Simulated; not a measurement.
Computed with an electronic-structure code, DFT PBE, scalar-relativistic, plane waves, PAW, and for the lanthanide a 4f-in-core norm-conserving potential. Settings: cutoff 660 eV, Γ-centred meshes spaced at most about 0.3 Å⁻¹, and about 0.25 Å⁻¹ or finer for metals (2π included), Gaussian smearing. No spin polarisation.

Energies over the elements count from the elements' standard structures at the same level, with no fitted energy shifts.

These are static total energies at zero pressure. Larger cells and other orderings weren't all tried, so the list isn't exhaustive.

A search for PrZn gave 4 distinct relaxed structures. Coordination counts all near atoms (those within 1.25 times the shortest distance at each site). Cells relaxed within their symmetry can be saddle points.

Question: Which structure of PrZn came out lowest?

Answer: The one with the caesium chloride type, space group Pm-3m (No. 221), reached from: DyRh type (Pm-3m). It has a = 3.705 Å, 25.4 Å³/atom, no gap on the mesh. Around Pr lie 8 Zn at 3.21 Å and 6 Pr at 3.71 Å; around Zn lie 8 Pr at 3.21 Å and 6 Zn at 3.71 Å. Its energy over the elements is −0.31 eV/atom. It is a structure that the Crystallography Open Database (COD) lists.

```
Pr Zn
1.0
     3.70507    0.00000    0.00000
     0.00000    3.70507    0.00000
     0.00000    0.00000    3.70507
Pr Zn
1 1
Direct
  0.00000 0.00000 0.00000
  0.50000 0.50000 0.50000
```

Question: How much higher is the Fm-3m structure with 29.8 Å³/atom and coordination Pr 6, Zn 6 (reached from: GdS type (Fm-3m))?

Answer: 0.31 eV/atom. It has the rock salt type. It has no gap on its mesh.

Question: How much higher is the F-43m structure with 37.7 Å³/atom and coordination Pr 4, Zn 4 (reached from: AlBi type (F-43m))?

Answer: 0.87 eV/atom. It has the zinc blende type. It has no gap on its mesh.

Some types were kept out of the candidates beforehand, so the set may lack a known form.

The lanthanide is trivalent by construction, without f bands, f moments or other valences. The reference runs of the other elements, and any phases without the lanthanide, used 420 eV, which shifts energies against them by under 10 meV/atom. The lanthanide's reference is the lowest of its hcp, dhcp and fcc cells.
